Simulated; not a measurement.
The cell was built from the D03 type and relaxed in the same program, and has space group Fm-3m; it needn't be a known or the stable phase.

Input and log of a run on Rb3Bi: DFT, PBE, all-electron LAPW, scalar-relativistic.

Command: `dft run input.yaml --threads 1 --pin off --max-ram 3072MiB --backend cpu --events-out ev --progress --plain --runs-dir out` The run took about 34 s on 1 thread of a shared machine.

```yaml
crystal:
  lattice:
    - [0.0, 4.5680538949, 4.5680538949]
    - [4.5680538949, 0.0, 4.5680538949]
    - [4.5680538949, 4.5680538949, 0.0]
  atoms:
    - { symbol: Bi, position: [0.0, 0.0, 0.0] }
    - { symbol: Rb, position: [0.5, 0.5, 0.5] }
    - { symbol: Rb, position: [0.25, 0.25, 0.25] }
    - { symbol: Rb, position: [0.75, 0.75, 0.75] }
kpoints:
  mp_grid: { grid: [7, 7, 7] }
  band_path:
    path:
      - [0.0, 0.0, 0.0]
      - [0.5, 0.0, 0.5]
      - [0.625, 0.25, 0.625]
      - [0.375, 0.375, 0.75]
      - [0.0, 0.0, 0.0]
      - [0.5, 0.5, 0.5]
      - [0.5, 0.25, 0.75]
      - [0.5, 0.0, 0.5]
    npoints: 8
scf:
  occupations: { method: fermi_dirac, width: 0.05 }
hamiltonian:
  xc: pbe
  pseudopotentials: { kind: all_electron, lapw: { basis_error: 0.001 } }
output:
  forces: true
  stress: true
  eigenvalues: true
  populations: true
  dos: { projected: true, de: 0.2, e_range: [-14, 8] }
```

Output:

```
Bi: projections on atomic orbitals take those of the free atom 1s2 2s2 2p6 3s2 3p6 3d10 4s2 4p6 4d10 4f14 5s2 5p6 5d10 6s2 6p3, of charge +0.00 (hamiltonian.pseudopotentials.projection_atoms)
Rb: projections on atomic orbitals take those of the free atom 1s2 2s2 2p6 3s2 3p6 3d10 4s2 4p6 5s1, of charge +0.00 (hamiltonian.pseudopotentials.projection_atoms)
LAPW: plane waves up to 5.028 Å⁻¹, error target 1.0e-3 eV per atom; small_component_spin mean_spin; Rb in spheres of 1.907 Å, 19 of its electrons in bands, Dirac shells []; Bi in spheres of 2.049 Å, 37 of its electrons in bands, Dirac shells []
Engine: dft
Pseudopotentials: kind: all_electron
Pseudopotential: Bi, LAPW, valence charge 37, Koelling and Harmon's equation, gaussian nucleus
Pseudopotential: Rb, LAPW, valence charge 19, Koelling and Harmon's equation, gaussian nucleus
Functional definition: PBE
  parameter kappa = 0.804
  parameter beta = 0.06672455060314922
  exchange = pbe_x(kappa = kappa, mu = beta*pi^2/3)
  correlation = pbe_c(beta = beta)
Crystal: 4 atoms, lattice volume = 190.644 Å³
Basis set: ecut = 96.30732041779127 eV, 411 PW (Γ), exchange–correlation at level 2
Bands: 57, of which v1, the nominal top of the filled ones, is band 47 counted from 1 (46 counted from 0)
Symmetry: 48 space group operations
Space group: Fm-3m (ITA 225), of the structure as read, at distance tolerance 5.8e-5 Å
k-points: 20 of 343
Non-local potential: Bi, projectors of the file, none
Non-local potential: Rb, projectors of the file, none
Initial density: superposition of atomic densities (chi_scale 0.1, normalization cell, long waves kept (reshape's long-wave potential 0.00 eV rms))
Initial wavefunctions: plane waves of lowest kinetic energy (no species holds an atomic orbital)
Functional: x = pbe(κ = 0.804, μ = 0.2195149727645171), c = pbe(β = 0.06672455060314922)
iter 1 solved again at ethr=2.96e-3 eV; its pass at ethr=1.00e-1 eV (dr2=2.78e0 eV) is discarded
SCF iter   1: F=—  HF=-829076.060174 eV  |F-HF|=—  |Δ(HF+E_count)|=         —  Δρ=1.64e-2  dr2=2.78e0  ethr=2.96e-3  ⟨swp⟩=2.0  Hψ=6621  notcnv=0
preconditioner: auto → Resta (q_TF=auto, 2.425 Å⁻¹)  ε∞=2.2  [insulator: Δε(μ)=0.919 eV  Ē_g=12.589 eV  σ=0.050 eV  W_gap=1.00  n_scr=58 (ndim 8)  ℏωp=13.7 eV  f_vac=0.046  D(μ)=0.00/eV (n_scr^D=0)  ε∞_Penn≈2.2]
SCF iter   2: F=—  HF=-829075.101721 eV  |F-HF|=—  |Δ(HF+E_count)|=   9.58e-1  Δρ=5.37e-3  dr2=2.95e-1  ethr=2.96e-3  ⟨swp⟩=2.6  Hψ=3310  notcnv=0
SCF iter   3: F=—  HF=-829075.075920 eV  |F-HF|=—  |Δ(HF+E_count)|=   2.58e-2  Δρ=3.39e-3  dr2=1.21e-1  ethr=3.14e-4  ⟨swp⟩=2.0  Hψ=3663  notcnv=0
iter 4 solved again at ethr=1.59e-6 eV; its pass at ethr=1.29e-4 eV (dr2=1.49e-3 eV) is discarded
SCF iter   4: F=—  HF=-829075.075586 eV  |F-HF|=—  |Δ(HF+E_count)|=         —  Δρ=7.90e-4  dr2=1.49e-3  ethr=1.59e-6  ⟨swp⟩=2.0  Hψ=5814  notcnv=0
the basis was enlarged: its passes take 291.7 KiB over the memory plan, 1 of 1 planned eigensolver slots
SCF iter   5: F=—  HF=-829075.072118 eV  |F-HF|=—  |Δ(HF+E_count)|=   3.47e-3  Δρ=2.66e-4  dr2=2.26e-4  ethr=1.59e-6  ⟨swp⟩=3.0  Hψ=3619  notcnv=0
SCF iter   6: F=—  HF=-829075.072251 eV  |F-HF|=—  |Δ(HF+E_count)|=   1.32e-4  Δρ=9.54e-5  dr2=3.00e-5  ethr=2.40e-7  ⟨swp⟩=3.0  Hψ=3622  notcnv=0
SCF iter   7: F=—  HF=-829075.072319 eV  |F-HF|=—  |Δ(HF+E_count)|=   6.88e-5  Δρ=2.58e-5  dr2=2.58e-6  ethr=3.20e-8  ⟨swp⟩=3.0  Hψ=3663  notcnv=0
SCF iter   8: F=—  HF=-829075.072323 eV  |F-HF|=—  |Δ(HF+E_count)|=   3.57e-6  Δρ=6.59e-6  dr2=1.78e-7  ethr=2.74e-9  ⟨swp⟩=3.0  Hψ=3667  notcnv=0
SCF iter   9: F=-829075.072323 eV  HF=-829075.072323 eV  |F-HF|=9.31e-10  |Δ(HF+E_count)|=   2.10e-7  Δρ=1.43e-6  dr2=7.51e-9  ethr=1.90e-10  ⟨swp⟩=3.0  Hψ=3682  notcnv=0
SCF 1 converged in 9 iterations: F = -829075.072323 eV  dr2 = 7.51e-9
NSCF: frozen V_eff on 57 k-points
SCF converged after 9 iterations
Free energy (F): -829075.072323 eV
Harris-Foulkes:  -829075.072323 eV  (|F-HF|=9.31e-10)
Internal energy: -829075.070371 eV  (E = F + TS)
E sigma→0 (E₀):  -829075.071347 eV
Entropy (-TS):   -0.001952 eV (-0.488 meV/atom)
Fermi energy:    6.506821 eV
--- Per-component energies (eV) ---
  E_band       = -5906.130242
  E_kinetic    = 928244.195426
  E_xc         = -19039.764213
  E_electrostatic = -1738279.501584  (all electrons and nuclei)
  E_smearing   = -0.001952  (= −TS)
  E_closure    = 0.000000  (closes the sum)
  E_atoms      = -829067.206205  (free atoms, spherical and without spin; not in F)
  Σ components = -829075.072323   (vs F -829075.072323, Δ=0.00e0)
  Basis errors (estimates in eV, not in F): energy 3.1e-4 per atom: plane waves 2.6e-4 (1.4e-4 summed), levels above the bands 1.4e-44, relativity 3.6e-8, radial functions 4.4e-5, core shells 1.8e-7; eigenvalues (radial functions only) 1.7e-6; not estimated: angular momenta, meshes, grids; target (lapw.basis_error) 1.0e-3; muffin-tin radii Rb 1.907 Å, Bi 2.049 Å
--- Forces (eV/Å), atoms counted from 1 ---
  atom   1  Bi     0.00000000    -0.00000000     0.00000000
  atom   2  Rb    -0.00000000     0.00000000     0.00000000
  atom   3  Rb     0.00000000     0.00000000    -0.00000000
  atom   4  Rb     0.00000000    -0.00000000     0.00000000
  max |Σ_I F_I| component: 4.63e-18 eV/Å
--- Stress (GPa, compression-positive) ---
        0.029911       0.000000       0.000000
        0.000000       0.029911      -0.000000
        0.000000      -0.000000       0.029911
  P = ⅓ Tr σ = 0.0299 GPa (0.299 kbar)
--- Band table (eV; the first three rows and the last of 20) ---
  k-point 0: bands = ["-144.9895", "-140.1318", "-140.1317", "-140.1317", "-140.1317", "-140.1316", "-140.1316", "-140.1316", "-94.2032", "-94.2032", "-94.2032", "-94.2022", "-94.2022", "-93.2635", "-93.2635", "-93.2635", "-93.2635", "-93.2631", "-93.2631", "-93.2631", "-93.2631", "-93.2631", "-93.2631", "-83.2309", "-83.2309", "-83.2309", "-22.1906", "-21.2882", "-21.2739", "-14.5757", "-14.5757", "-14.5757", "-14.5696", "-14.5696", "-6.3138", "-6.3138", "-6.3138", "-5.4686", "-5.4686", "-5.4686", "-5.3324", "-5.3324", "-5.3324", "-2.5177", "6.1982", "6.1982", "6.1982", "6.2954", "8.5813", "8.5813", "9.7193", "9.7193", "9.7193", "11.3544", "11.3544", "11.3544", "12.5422"]
  k-point 1: bands = ["-144.9895", "-140.1318", "-140.1317", "-140.1317", "-140.1317", "-140.1316", "-140.1316", "-140.1316", "-94.2032", "-94.2032", "-94.2032", "-94.2022", "-94.2022", "-93.2635", "-93.2635", "-93.2635", "-93.2635", "-93.2631", "-93.2631", "-93.2631", "-93.2631", "-93.2631", "-93.2631", "-83.2309", "-83.2309", "-83.2309", "-22.1903", "-21.2876", "-21.2747", "-14.5756", "-14.5756", "-14.5756", "-14.5696", "-14.5696", "-6.3166", "-6.3166", "-6.3158", "-5.4613", "-5.4613", "-5.4559", "-5.3526", "-5.3371", "-5.3371", "-2.4969", "5.6629", "6.1816", "6.1816", "7.0583", "8.7278", "8.7278", "9.4936", "9.7258", "9.7258", "10.8760", "11.3330", "11.3330", "12.3360"]
  k-point 2: bands = ["-144.9895", "-140.1318", "-140.1317", "-140.1317", "-140.1317", "-140.1316", "-140.1316", "-140.1316", "-94.2032", "-94.2032", "-94.2032", "-94.2022", "-94.2022", "-93.2635", "-93.2635", "-93.2635", "-93.2635", "-93.2631", "-93.2631", "-93.2631", "-93.2631", "-93.2631", "-93.2631", "-83.2309", "-83.2309", "-83.2309", "-22.1898", "-21.2861", "-21.2770", "-14.5756", "-14.5756", "-14.5754", "-14.5696", "-14.5696", "-6.3229", "-6.3229", "-6.3202", "-5.4427", "-5.4427", "-5.4310", "-5.3928", "-5.3499", "-5.3499", "-2.4533", "5.3494", "6.1512", "6.1512", "7.8457", "9.0906", "9.0906", "9.3682", "9.7617", "9.7617", "10.0056", "11.2415", "11.2415", "11.8019"]
  k-point 19: bands = ["-144.9895", "-140.1318", "-140.1317", "-140.1317", "-140.1317", "-140.1316", "-140.1316", "-140.1316", "-94.2032", "-94.2032", "-94.2032", "-94.2022", "-94.2022", "-93.2635", "-93.2635", "-93.2635", "-93.2635", "-93.2631", "-93.2631", "-93.2631", "-93.2631", "-93.2631", "-93.2631", "-83.2309", "-83.2309", "-83.2309", "-22.1888", "-21.2824", "-21.2817", "-14.5755", "-14.5754", "-14.5753", "-14.5696", "-14.5695", "-6.3509", "-6.3283", "-6.3159", "-5.4993", "-5.4528", "-5.3934", "-5.3779", "-5.3441", "-5.3365", "-2.3998", "5.6494", "5.7362", "6.1452", "7.9619", "8.8680", "9.3497", "9.6712", "10.0391", "10.2309", "10.5252", "10.5267", "11.0651", "11.3757"]
--- Löwdin populations: 4 sites ---
  site symbol       q [e]
     0     Bi     84.5249
     1     Rb     36.3575
     2     Rb     36.4318
     3     Rb     36.4318
  spilling = 0.001309 (of n_electrons = 194.000000)
```
